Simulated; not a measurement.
**A trial form of InSb2As3**

Method: DFT PBE, scalar-relativistic, plane waves, PAW. Cutoff 420 eV, Gaussian smearing, Γ-centred meshes. Cell and atoms relax first on a coarse mesh, the cell is then made exact in the group found at 0.06 to 0.08 Å, and last on a converged mesh; the steps can't lower the symmetry of their start. No spin polarisation.

The guess for InSb2As3 was proposed by analogy with related compounds (I4/mmm, No. 139). Its size is a guess.

```
In Sb As
1.0
    -2.07000    2.07000    8.77500
     2.07000   -2.07000    8.77500
     2.07000    2.07000   -8.77500
In Sb As
1 2 3
Direct
  0.00000 0.00000 0.00000
  0.66500 0.66500 0.00000
  0.33500 0.33500 0.00000
  0.16300 0.16300 0.00000
  0.83700 0.83700 0.00000
  0.50000 0.50000 0.00000
```

Formation energies are uncorrected and refer to the elements' standard structures at the same level.

Q: Where does the relaxation end?

A: The symmetry stays I4/mmm (No. 139). The volume per atom shrinks by 1.9 %, from 25.1 to 24.6 Å³. The shortest distance goes from 2.86 Å (In–As) to 2.89 Å (Sb–As). Conventional cell: a = 4.108 Å, c = 17.476 Å. In is surrounded by 6 As at 2.90–2.93 Å; around Sb lie 6 As at 2.89–2.92 Å; As on a site of symmetry 4mm is surrounded by 5 Sb at 2.89–2.91 Å and 1 In at 2.93 Å; As on a site of symmetry 4/mmm has 4 In at 2.90 Å and 2 Sb at 2.92 Å.

```
In Sb As
1.0
    -2.05413    2.05413    8.73819
     2.05413   -2.05413    8.73819
     2.05413    2.05413   -8.73819
In Sb As
1 2 3
Direct
  0.00000 0.00000 0.00000
  0.66690 0.66690 0.00000
  0.33310 0.33310 0.00000
  0.16774 0.16774 0.00000
  0.83226 0.83226 0.00000
  0.50000 0.50000 0.00000
```

Q: Give its energy and gap.

A:

| Item | Value |
| --- | --- |
| Formation energy | +0.01 eV/atom |
| Gap on the 10×10×10 mesh of the 6-atom cell | 0 eV (a metal) |

The formation energy is too near zero to say whether this cell lies below the elements.

The last run used Gaussian smearing of 0.10 eV. The k mesh leaves some 4 meV/atom of noise in the energy of each metallic cell. Spin–orbit coupling, which can matter for Sb, is left out. The reference form of As is held partly by dispersion forces, which this level lacks. A later test with randomly moved atoms led to a structure 24 meV/atom lower, so this end is a saddle point or a shallow minimum. Another cell of the same search, in Cm, lies 24 meV/atom lower, so this cell isn't the stable form at this level.

Cost: 3 of the runs behind this (PBE cell relaxation; inputs of 6 atoms) took 32 s to 2.1 min of wall time each, on 1 to 4 threads of Intel Xeon Platinum 8488C (Sapphire Rapids). Launch command of the longest: `dft run input.yaml --threads 4 --pin off --max-ram 10240MiB --backend cpu --events-out ev --progress --plain --runs-dir out`. The hosts were shared with other jobs. The program was a development build.
